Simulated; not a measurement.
Zone-centre phonons of Ga2SbP: input and output

Level of theory: DFT PBE, scalar-relativistic, plane waves, PAW.

Launched with:
```bash
dft run input.yaml --threads 2 --pin off --max-ram 6144MiB --backend cpu --events-out ev --progress --plain --runs-dir out
```

Input (bare energies are in eV):
```yaml
crystal:
  lattice:
    - [2.0732094764, 1.1969680494, 6.8010761896]
    - [-2.0732094764, 1.1969680494, 6.8010761896]
    - [0.0, -2.3939360984, 6.8010761896]
  atoms:
    - { symbol: Ga, position: [0.007311929, 0.007311929, 0.007311929] }
    - { symbol: Ga, position: [0.4918774852, 0.4918774852, 0.4918774852] }
    - { symbol: Sb, position: [0.8755798932, 0.8755798932, 0.8755798932] }
    - { symbol: P, position: [0.3752307027, 0.3752307027, 0.3752307027] }
basis:
  ecutwfc: 420
kpoints:
  mp_grid: { grid: [12, 12, 12] }
hamiltonian:
  xc: pbe
scf:
  occupations: { method: fermi_dirac, width: 0.15 }
output:
  eigenvalues: true
phonons:
  method: dfpt
  eigenvectors: true
```

Results section of the output:
```
--- Phonons (Γ-DFPT): 8 representative perturbations + reference, on 476 of 1728 k-points (Σ response iterations 29) ---
  k mesh reduced under 2 symmetry operations, with k and −k counted as one. Each operation leaves every solved perturbation unchanged. A smaller set is not used because it would not reduce the number of displacements ...
  ASR residual: 7.224e-5 → 0.000e0 eV/Å²; symmetrization residual: 2.315e-5 eV/Å²
  ASR residual per site (eV/Å²): 2.97e-5 4.83e-5 3.02e-5 7.22e-5
  Γ frequencies (cm⁻¹): 0.00 0.00 0.00 57.48 57.48 185.70 195.84 223.01 223.01 283.51 283.51 327.75
  non-analytic LO–TO correction: not included (Born effective charges unavailable; polar crystals: no LO–TO splitting at Γ)
```

It took 19 min on 2 threads of Arm Neoverse V2 (shared host), peak memory 4.2 GiB.

The cell was built by swapping an element in a database structure (itself possibly hypothetical) and relaxing; it need not be the stable form of this composition. In a metal, frequencies and elastic constants depend on the k mesh and the smearing, soft modes and shear constants most. Spin–orbit coupling is left out, which matters for heavy elements. A semilocal functional can close a gap that the real compound has.